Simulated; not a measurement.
## Br (solid)

Method: PBE with spin–orbit coupling; two-component spinors; PAW, 420 eV, Γ-centred 6×6×4 mesh, 0.05 eV Gaussian smearing. The datasets are the program's generated set soft_2.

```
CELL_PARAMETERS angstrom
4.30711 -2.13441 0.00000
4.30711 2.13441 0.00000
0.00000 0.00000 8.72885
ATOMIC_POSITIONS crystal
Br 0.85858 0.14142 0.11851
Br 0.14142 0.85858 0.88149
Br 0.35858 0.64142 0.38149
Br 0.64142 0.35858 0.61851
```

The database's entry of this formula in the relaxed cell's space group, Cmce, has axes of 4.493 × 6.598 × 8.701 Å and 32.25 Å³/atom (1984), the relaxed one 4.269 × 8.614 × 8.729 Å and 40.12.

Cell and atoms are those of this level's equilibrium.

Path: Γ–Y–F0 | Δ0–Γ–Z–B0 | G0–T–Y | Γ–S–R–Z–T, with Γ = (0.000, 0.000, 0.000), Y = (0.500, 0.500, 0.000), F0 = (0.311, 0.689, 0.000), Δ0 = (-0.311, 0.311, 0.000), Z = (0.000, 0.000, 0.500), B0 = (-0.311, 0.311, 0.500), G0 = (0.311, 0.689, 0.500), T = (0.500, 0.500, 0.500), S = (0.000, 0.500, 0.000), R = (0.000, 0.500, 0.500) in reciprocal vectors of the calculation's cell.

Bands as a text map, energy in eV from the Fermi level (dashes), each leg drawn with the same width:
```
  2.86 |                                                                  
  2.57 |                                                                  
  2.29 |                                                                  
  2.00 |                                                                  
  1.71 |          ****                               *****                
  1.43 |************  *******                 ********    *     *         
  1.14 |         *    *      ** *********** **             ***** **  **** 
  0.86 |       **      *    ****           ****     *              *******
  0.57 |*******         ****                   *****                      
  0.29 |                                                                  
  0.00 |------------------------------------------------------------------
 -0.29 |                                                                  
 -0.57 |****            ****                     **                       
 -0.86 |    ******     *    ***** *****      ****  **      *****  ***     
 -1.14 |********* ***** *******  *     ****** ***** *******     **   *****
 -1.43 |**       **** ********   ********   **   ******   *******         
 -1.71 |  **  **********      ***        ******    ****  *       *********
 -2.00 |**************  ******              *******   ***                 
 -2.29 |**              *******             ***  **                       
 -2.57 |*******       ************        ***  *******           *********
 -2.86 |**  ************ ******** ***    *   ***** ******************     
 -3.14 |******** ************    *   ****    ************       *    **   
 -3.43 |  **    ****  *           *    ******       **   *             ***
 -3.71 |    *****                    **     *****         **   *          
 -4.00 |                           **                       ***           
 -4.29 |*******         ****                   ****                       
 -4.57 |       *       *    *                **    *                      
 -4.86 |        *            **             *       *                     
        Γ    Y    FΔ     Γ     Z     BG    T    YΓ     S     R     Z     T
```

(1) By these bands, is it a metal or an insulator, and if it has a gap, where are the band edges on this path?

Answer:

(1) An insulator with a gap of 1.31 eV on the path, the valence band topping at Γ and the conduction band bottoming between Δ0 and Γ; the smallest direct gap is 1.32 eV.

Within 0.6 eV of the edges the projected states are 99 % Br 4p at the top of the valence band and 96 % Br 4p at the bottom of the conduction band. 

It took roughly 3 core-minutes on a shared host.

Kohn–Sham gaps of semilocal functionals lie under measured ones, often by a third or more. The structure is built of weakly bound molecules, and this functional has no dispersion term, so their spacing and all that hangs on it (volume, the soft elastic constants, low modes, dielectric constants) are poorly given.
